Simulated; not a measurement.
**SnS: how well frozen cores do**

The same cell of SnS is computed with all-electron LAPW, PAW with frozen cores and datasets made for this crystal, to set the results side by side.

Program: an electronic-structure code. Level of theory: DFT PBE, scalar-relativistic. These are calculated values, not measurements.

1 further run of the same task is left out (set aside as unsound or not needed).

## 1. The structure to begin with

It takes space group F-43m (No. 216, cubic). The conventional cell has a = 6.523 Å, b = 6.523 Å, c = 6.523 Å, α = 90.00°, β = 90.00°, γ = 90.00°. Around Sn (site symmetry -43m) lie 4 S at 2.82 Å. S (site symmetry -43m) has 4 Sn at 2.82 Å as nearest neighbours.

Coordinates:

```
Sn S
1.0
     0.00000    3.26134    3.26134
     3.26134    0.00000    3.26134
     3.26134    3.26134    0.00000
Sn S
1 1
Direct
  0.00000 0.00000 0.00000
  0.25000 0.25000 0.25000
```

The structure (zincblende type) was typed from a prototype and relaxed by PAW; whether it is the ground state wasn't tested.

Atoms are numbered in the order of the input: Sn1, S2.

## 2. All-electron LAPW

Input file input.yaml:

```yaml
crystal:
  lattice:
    - [0.0, 3.2613440114, 3.2613440114]
    - [3.2613440114, 0.0, 3.2613440114]
    - [3.2613440114, 3.2613440114, 0.0]
  atoms:
    - { symbol: Sn, position: [0.0, 0.0, 0.0] }
    - { symbol: S, position: [0.25, 0.25, 0.25] }
kpoints:
  mp_grid: { grid: [10, 10, 10] }
  band_path:
    path:
      - [0.0, 0.0, 0.0]
      - [-0.5, -0.5, 0.0]
      - [-0.375, -0.375, 0.25]
      - [-0.375, 0.0, 0.375]
      - [0.0, 0.0, 0.0]
      - [0.0, 0.0, 0.5]
      - [-0.5, -0.25, 0.25]
      - [-0.5, -0.5, 0.0]
    npoints: 8
scf:
  occupations: { method: fermi_dirac, width: 0.08 }
hamiltonian:
  xc: pbe
  pseudopotentials: { kind: all_electron, lapw: { basis_error: 0.0005 } }
output:
  forces: true
  stress: true
  eigenvalues: true
  populations: true
  dos: { projected: true, de: 0.2, e_range: [-14, 8] }
```

The program printed:

```text
Sn: projections on atomic orbitals take those of the free atom 1s2 2s2 2p6 3s2 3p6 3d10 4s2 4p6 4d10 5s2 5p2, of charge +0.00 (hamiltonian.pseudopotentials.projection_atoms)
S: projections on atomic orbitals take those of the free atom 1s2 2s2 2p6 3s2 3p4, of charge +0.00 (hamiltonian.pseudopotentials.projection_atoms)
LAPW: plane waves up to 7.377 Å⁻¹, error target 5.0e-4 eV per atom; small_component_spin mean_spin; S in spheres of 1.253 Å, 14 of its electrons in bands, Dirac shells []; Sn in spheres of 1.571 Å, 22 of its electrons in bands, Dirac shells []
Engine: dft
Pseudopotentials: kind: all_electron
Pseudopotential: Sn, LAPW, valence charge 22, Koelling and Harmon's equation, gaussian nucleus
Pseudopotential: S, LAPW, valence charge 14, Koelling and Harmon's equation, gaussian nucleus
Functional definition: PBE
  parameter kappa = 0.804
  parameter beta = 0.06672455060314922
  exchange = pbe_x(kappa = kappa, mu = beta*pi^2/3)
  correlation = pbe_c(beta = beta)
Crystal: 2 atoms, lattice volume = 69.378 Å³
Basis set: ecut = 207.35043225260426 eV, 459 PW (Γ), exchange–correlation at level 2
Bands: 22, of which v1, the nominal top of the filled ones, is band 18 counted from 1 (17 counted from 0)
Symmetry: 24 space group operations
Space group: F-43m (ITA 216), of the structure as read, at distance tolerance 4.1e-5 Å
k-points: 47 of 1000 (time reversal used)
Non-local potential: Sn, projectors of the file, none
Non-local potential: S, projectors of the file, none
Initial density: superposition of atomic densities (chi_scale 0.1, normalization cell, long waves kept (reshape's long-wave potential 0.00 eV rms))
Initial wavefunctions: plane waves of lowest kinetic energy (no species holds an atomic orbital)
Functional: x = pbe(κ = 0.804, μ = 0.2195149727645171), c = pbe(β = 0.06672455060314922)
iter 1 solved again at ethr=5.12e-3 eV; its pass at ethr=1.00e-1 eV (dr2=1.84e0 eV) is discarded
SCF iter   1: F=—  HF=-178953.047620 eV  |F-HF|=—  |Δ(HF+E_count)|=         —  Δρ=3.19e-2  dr2=1.84e0  ethr=5.12e-3  ⟨swp⟩=2.0  Hψ=6897  notcnv=0
preconditioner: auto → none  [insulator: Δε(μ)=0.994 eV  Ē_g=16.826 eV  σ=0.080 eV  W_gap=0.99  n_scr=14 (ndim 8)  ℏωp=19.9 eV  f_vac=0.183  D(μ)=0.00/eV (n_scr^D=0)  ε∞_Penn≈2.4]
SCF iter   2: F=—  HF=-178952.623203 eV  |F-HF|=—  |Δ(HF+E_count)|=   4.24e-1  Δρ=1.60e-2  dr2=3.22e-1  ethr=5.12e-3  ⟨swp⟩=3.0  Hψ=3453  notcnv=0
SCF iter   3: F=—  HF=-178952.465376 eV  |F-HF|=—  |Δ(HF+E_count)|=   1.58e-1  Δρ=4.83e-3  dr2=3.33e-2  ethr=8.93e-4  ⟨swp⟩=2.1  Hψ=3299  notcnv=0
iter 4 solved again at ethr=7.39e-6 eV; its pass at ethr=9.24e-5 eV (dr2=2.66e-3 eV) is discarded
SCF iter   4: F=—  HF=-178952.466244 eV  |F-HF|=—  |Δ(HF+E_count)|=         —  Δρ=1.31e-3  dr2=2.67e-3  ethr=7.39e-6  ⟨swp⟩=2.0  Hψ=5400  notcnv=0
the basis was enlarged: its passes take 90.5 KiB over the memory plan, 1 of 1 planned eigensolver slots
SCF iter   5: F=—  HF=-178952.465098 eV  |F-HF|=—  |Δ(HF+E_count)|=   1.15e-3  Δρ=5.65e-4  dr2=5.30e-4  ethr=7.39e-6  ⟨swp⟩=2.0  Hψ=3111  notcnv=0
SCF iter   6: F=—  HF=-178952.464927 eV  |F-HF|=—  |Δ(HF+E_count)|=   1.72e-4  Δρ=4.67e-5  dr2=3.67e-6  ethr=1.47e-6  ⟨swp⟩=2.1  Hψ=3116  notcnv=0
SCF iter   7: F=—  HF=-178952.464928 eV  |F-HF|=—  |Δ(HF+E_count)|=   1.21e-6  Δρ=1.25e-5  dr2=2.54e-7  ethr=1.02e-8  ⟨swp⟩=3.0  Hψ=3254  notcnv=0
SCF iter   8: F=-178952.464928 eV  HF=-178952.464928 eV  |F-HF|=2.91e-9  |Δ(HF+E_count)|=   1.86e-7  Δρ=1.89e-6  dr2=6.55e-9  ethr=7.06e-10  ⟨swp⟩=3.0  Hψ=3318  notcnv=0
SCF 1 converged in 8 iterations: F = -178952.464928 eV  dr2 = 6.55e-9
NSCF: frozen V_eff on 57 k-points
SCF converged after 8 iterations
Free energy (F): -178952.464928 eV
Harris-Foulkes:  -178952.464928 eV  (|F-HF|=2.91e-9)
Internal energy: -178952.461364 eV  (E = F + TS)
E sigma→0 (E₀):  -178952.463146 eV
Entropy (-TS):   -0.003564 eV (-1.782 meV/atom)
Fermi energy:    6.388787 eV
--- Per-component energies (eV) ---
  E_band       = -2128.860614
  E_kinetic    = 187694.290572
  E_xc         = -5193.727785
  E_electrostatic = -361453.024151  (all electrons and nuclei)
  E_smearing   = -0.003564  (= −TS)
  E_closure    = 0.000000  (closes the sum)
  E_atoms      = -178944.192787  (free atoms, spherical and without spin; not in F)
  Σ components = -178952.464928   (vs F -178952.464928, Δ=0.00e0)
  Basis errors (estimates in eV, not in F): energy 2.2e-4 per atom: plane waves 2.0e-4 (1.2e-4 summed), levels above the bands 2.4e-37, relativity 1.8e-8, radial functions 2.0e-5, core shells 1.3e-9; eigenvalues (radial functions only) 4.6e-7; not estimated: angular momenta, meshes, grids; target (lapw.basis_error) 5.0e-4; muffin-tin radii S 1.253 Å, Sn 1.571 Å
--- Forces (eV/Å), atoms counted from 1 ---
  atom   1  Sn     0.00000000     0.00000000    -0.00000000
  atom   2  S     -0.00000000     0.00000000     0.00000000
  max |Σ_I F_I| component: 4.63e-17 eV/Å
--- Stress (GPa, compression-positive) ---
        0.027493      -0.000000      -0.000000
       -0.000000       0.027493       0.000000
       -0.000000       0.000000       0.027493
  P = ⅓ Tr σ = 0.0275 GPa (0.275 kbar)
--- Band table (eV; the first three rows and the last of 47) ---
  k-point 0: bands = ["-199.1520", "-143.9308", "-143.9308", "-143.9308", "-123.3987", "-79.1840", "-79.1840", "-79.1840", "-15.4075", "-15.4075", "-15.4075", "-15.3951", "-15.3951", "-6.7330", "1.2821", "3.8727", "3.8727", "3.8727", "8.0763", "8.0763", "8.0763", "11.7192"]
  k-point 1: bands = ["-199.1520", "-143.9308", "-143.9308", "-143.9308", "-123.3987", "-79.1840", "-79.1840", "-79.1840", "-15.4079", "-15.4071", "-15.4071", "-15.3950", "-15.3950", "-6.6884", "1.0146", "3.8186", "3.8186", "4.0270", "8.0198", "8.1740", "8.1740", "12.1309"]
  k-point 2: bands = ["-199.1520", "-143.9308", "-143.9308", "-143.9308", "-123.3987", "-79.1840", "-79.1840", "-79.1840", "-15.4087", "-15.4061", "-15.4061", "-15.3949", "-15.3949", "-6.5656", "0.4313", "3.6875", "3.6875", "4.2468", "8.1069", "8.4013", "8.4013", "12.8870"]
  k-point 46: bands = ["-199.1520", "-143.9308", "-143.9308", "-143.9308", "-123.3987", "-79.1840", "-79.1840", "-79.1840", "-15.4139", "-15.4024", "-15.3989", "-15.3962", "-15.3931", "-5.9870", "-1.0269", "2.4627", "2.5328", "6.2187", "7.7288", "8.9658", "10.5701", "11.6444"]
--- Löwdin populations: 2 sites ---
  site symbol       q [e]
     0     Sn     49.5294
     1      S     16.4126
  spilling = 0.000878 (of n_electrons = 66.000000)
```

Run time: 26 s. Hardware: 1 thread, shared host.

In short: pressure 0.03 GPa; gap 0.17 eV, indirect from W to X.

Levels at the path's labelled points, in eV from the valence-band top:

```
point  band 15  band 16  band 17  band 18  band 19  band 20  band 21
    Γ    -4.99    -2.40    -2.40    -2.40     1.80     1.80     1.80
    X    -7.34    -3.55    -3.55    -0.57     0.17     4.47     4.47
    U    -7.28    -3.99    -3.35    -0.44     1.30     3.57     3.82
    K    -7.28    -3.99    -3.35    -0.44     1.30     3.57     3.82
    Γ    -4.99    -2.40    -2.40    -2.40     1.80     1.80     1.80
    L    -7.07    -2.88    -2.88    -2.05     2.50     2.50     3.18
    W    -7.30    -3.84    -3.76     0.00     1.98     2.12     4.27
    X    -7.34    -3.55    -3.55    -0.57     0.17     4.47     4.47
```

States per cell in windows of 1 eV (zero at the valence-band top; grid of 0.20 eV, so sharp peaks spill over the borders):

```
from  to  total  S 3p  Sn 5p  Sn 5s
 -10  -9   0.00  0.00   0.00   0.00
  -9  -8   0.00  0.00   0.00   0.00
  -8  -7   1.14  0.30   0.02   0.80
  -7  -6   0.74  0.18   0.02   0.49
  -6  -5   0.12  0.02   0.00   0.08
  -5  -4   0.02  0.01   0.01   0.00
  -4  -3   3.07  2.12   0.91   0.02
  -3  -2   0.94  0.76   0.17   0.01
  -2  -1   0.78  0.45   0.14   0.14
  -1   0   1.19  0.75   0.12   0.27
   0   1   0.33  0.02   0.26   0.01
   1   2   1.27  0.18   0.92   0.03
   2   3   2.51  0.54   1.70   0.02
   3   4   1.53  0.39   0.98   0.01
   4   5   0.35  0.09   0.22   0.00
```

## 3. PAW with frozen cores

Edit input.yaml of step 2 so:

```diff
@@ -25,3 +25,3 @@
   xc: pbe
-  pseudopotentials: { kind: all_electron, lapw: { basis_error: 0.0005 } }
+  pseudopotentials: { kind: paw }
 output:
@@ -30,3 +30,5 @@
   eigenvalues: true
+  efg: { contact_densities: true }
   populations: true
+  bader: true
   dos: { projected: true, de: 0.2, e_range: [-14, 8] }
```

The program printed, cut to the lines that bear on the results:

```text
Sn: output.efg is read without spin–orbit coupling, which moves field gradients at and beside such atoms by some per cent and up to a factor of two; PAW files take it under magnetization.noncollinear and magnetization.spin_orbit
[...]
Pseudopotentials: kind: paw
Pseudopotential: Sn, paw, valence charge 14, recommended cutoff 420 eV (normal)
Pseudopotential: S, paw, valence charge 6, recommended cutoff 420 eV (normal)
Functional definition: PBE
[...]
Crystal: 2 atoms, lattice volume = 69.378 Å³
Basis set: ecut = 420 eV, 1363 PW (Γ), exchange–correlation on 64×64×64 points (8 copies of the dense FFT grid, shifted against one another)
Bands: 14, of which v1, the nominal top of the filled ones, is band 10 counted from 1 (9 counted from 0)
Symmetry: 24 space group operations
Space group: F-43m (ITA 216), of the structure as read, at distance tolerance 4.1e-5 Å
[...]
  P = ⅓ Tr σ = 0.0272 GPa (0.272 kbar)
--- PAW observables at the nuclei: V_zz in 10²¹ V/m², potentials from the cell's mean, atoms counted from 1 ---
  atom   1  Sn V_zz =    -0.000000   η = 0.0000   by run symmetry: forbidden
            electrostatic potential = -8166.849263 V   contact ρ = 1236502.582636 e/Å³
  atom   2  S  V_zz =    -0.000000   η = 0.0000   by run symmetry: forbidden
            electrostatic potential = -1631.238858 V   contact ρ = 19772.666490 e/Å³
--- Band table (eV; the first three rows and the last of 47) ---
  k-point 0: bands = ["-16.7974", "-16.7974", "-16.7974", "-16.7848", "-16.7848", "-8.1251", "-0.1102", "2.4810", "2.4810", "2.4810", "6.6841", "6.6841", "6.6841", "10.3272"]
[...]
--- Löwdin populations: 2 sites ---
  site symbol       q [e]
     0     Sn     13.5063
     1      S      6.4341
  spilling = 0.002979 (of n_electrons = 20.000000)
--- Bader charges: 2 sites ---
  site symbol  charge [e]  shift [e]
     0     Sn      0.9764     0.0000
     1      S     -0.9764     0.0000
  estimated error of the sums over rays = 1.9e-4 e
```

Run time: 19 s. Hardware: 1 thread, shared host.

Read from it: pressure 0.03 GPa; gap 0.17 eV, indirect from W to X.

```
atom  Bader charge (e)  basin volume (Å³)
 Sn1             +0.98              31.80
  S2             -0.98              37.25
```

## 4. Datasets made for this crystal

Edit input.yaml of step 3 so:

```diff
@@ -25,3 +25,3 @@
   xc: pbe
-  pseudopotentials: { kind: paw }
+  pseudopotentials: { kind: all_electron, datasets: crystal }
 output:
@@ -31,4 +31 @@
   efg: { contact_densities: true }
-  populations: true
-  bader: true
-  dos: { projected: true, de: 0.2, e_range: [-14, 8] }
```

The program printed, cut to the lines that bear on the results:

```text
[...]
Sn: output.efg is read without spin–orbit coupling, which moves field gradients at and beside such atoms by some per cent and up to a factor of two; PAW files take it under magnetization.noncollinear and magnetization.spin_orbit
[...]
Pseudopotentials: kind: all_electron
Pseudopotential: Sn, paw, valence charge 14, recommended cutoff 240 eV (normal), Koelling and Harmon's equation, gaussian nucleus
Pseudopotential: S, paw, valence charge 6, recommended cutoff 240 eV (normal), Koelling and Harmon's equation, gaussian nucleus
Functional definition: PBE
[...]
Crystal: 2 atoms, lattice volume = 69.378 Å³
Basis set: ecut = 240 eV, 561 PW (Γ), exchange–correlation on 48×48×48 points (8 copies of the dense FFT grid, shifted against one another)
Bands: 14, of which v1, the nominal top of the filled ones, is band 10 counted from 1 (9 counted from 0)
Symmetry: 24 space group operations
[...]
--- Forces (eV/Å), atoms counted from 1 ---
  atom   1  Sn    -0.00000000     0.00000000    -0.00000000
  atom   2  S      0.00000000    -0.00000000    -0.00000000
[...]
--- Stress (GPa, compression-positive) ---
        0.027632       0.000000      -0.000000
        0.000000       0.027632       0.000000
       -0.000000       0.000000       0.027632
  P = ⅓ Tr σ = 0.0276 GPa (0.276 kbar)
--- PAW observables at the nuclei: V_zz in 10²¹ V/m², potentials from the cell's mean, atoms counted from 1 ---
  atom   1  Sn V_zz =    -0.000000   η = 0.0000   by run symmetry: forbidden
            electrostatic potential = -8166.822083 V   contact ρ = 1236414.674529 e/Å³
  atom   2  S  V_zz =    +0.000000   η = 0.0000   by run symmetry: forbidden
            electrostatic potential = -1631.144662 V   contact ρ = 19790.766054 e/Å³
--- Band table (eV; the first three rows and the last of 47) ---
  k-point 0: bands = ["-15.4075", "-15.4075", "-15.4075", "-15.3950", "-15.3950", "-6.7330", "1.2821", "3.8727", "3.8727", "3.8727", "8.0763", "8.0763"]
[...]
```

Run time: 16 s. Hardware: 1 thread, shared host.

Read from it: pressure 0.03 GPa; gap 0.17 eV, indirect from W to X.

```
atom  contact density (e/Å³)
 Sn1                 1236415
  S2                19790.77
```

## 5. Side by side

Highest filled and lowest empty level at the labelled points (eV from each run's valence-band top):

```
point  LAPW top  LAPW bottom  PAW top  PAW bottom  crystal datasets top  crystal datasets bottom
    Γ     -2.40         1.80    -2.40        1.80                 -2.40                     1.80
    X     -0.57         0.17    -0.57        0.17                 -0.57                     0.17
    U     -0.44         1.30    -0.44        1.30                 -0.44                     1.30
    K     -0.44         1.30    -0.44        1.30                 -0.44                     1.30
    Γ     -2.40         1.80    -2.40        1.80                 -2.40                     1.80
    L     -2.05         2.50    -2.05        2.49                 -2.05                     2.50
    W      0.00         1.98     0.00        1.98                  0.00                     1.98
    X     -0.57         0.17    -0.57        0.17                 -0.57                     0.17
```

| method | pressure (GPa) | gap (eV) | SCF cycles, all passes |
| --- | --- | --- | --- |
| LAPW | 0.03 | 0.17 | 8 |
| PAW | 0.03 | 0.17 | 8 |
| crystal datasets | 0.03 | 0.17 | 8 |

## 6. Summary of results

| quantity | value |
| --- | --- |
| pressure | LAPW 0.03, PAW 0.03, crystal datasets 0.03 GPa |
| gap (LAPW) | 0.17 eV, indirect from W to X |
| Bader charges (PAW) | Sn1 +0.98, S2 -0.98 e |

In words: The pressure is within half a GPa of zero, so the volume is close to equilibrium at this level. The gap is 0.17 eV, indirect from W to X. It is the Kohn-Sham gap of a semilocal functional, which mostly lies below the gap found in experiment. The top eV of the valence band is mostly S 3p (64 % of the projected weight). The projection holds only the free atom's occupied shells (Sn 5s, Sn 5p, S 3s, S 3p in this range). In pressure, PAW differs from LAPW by less than 0.01 GPa and less than 0.01 eV in the gap.
